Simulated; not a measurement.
Free-standing sheet of GaAsCl2 (a trial structure of the chair type):

```
CELL_PARAMETERS angstrom
4.11630 0.00000 0.00000
-2.05815 3.56482 0.00000
0.00000 0.00000 34.30667
ATOMIC_POSITIONS crystal
Ga 0.33333 0.66667 0.47756
As 0.66667 0.33333 0.45611
Cl 0.33333 0.66667 0.54041
Cl 0.66667 0.33333 0.39232
```

All numbers below come from DFT PBE+D3(BJ), scalar-relativistic, plane waves, PAW. Cutoff 420 eV; k points 9×9×1 on the computed 4-atom cell (Γ-centred); Gaussian smearing, width 0.02 eV; no spin polarisation. The sheet is isolated along c (Coulomb cut-off).

Without a field its gap is 0.94 eV.

Task: An external electric field is applied along +c with the atoms held. How do the gap, the energy and the largest force respond?

Result:
```
field (V/Å) gap  ΔE (meV/cell) largest force (eV/Å)
      -0.20  0.93 eV          -24.6                 0.079
      +0.10  0.94 eV            5.3                 0.041
      +0.20  0.95 eV            5.9                 0.081
      +0.35  0.95 eV           -2.0                 0.140
```

Timing: 5 timed runs behind this (PBE+D3(BJ) single point; inputs of 4 atoms) needed 34 to 76 s of wall time each (median 40 s), on one thread (processor not recorded). The program was a development build.
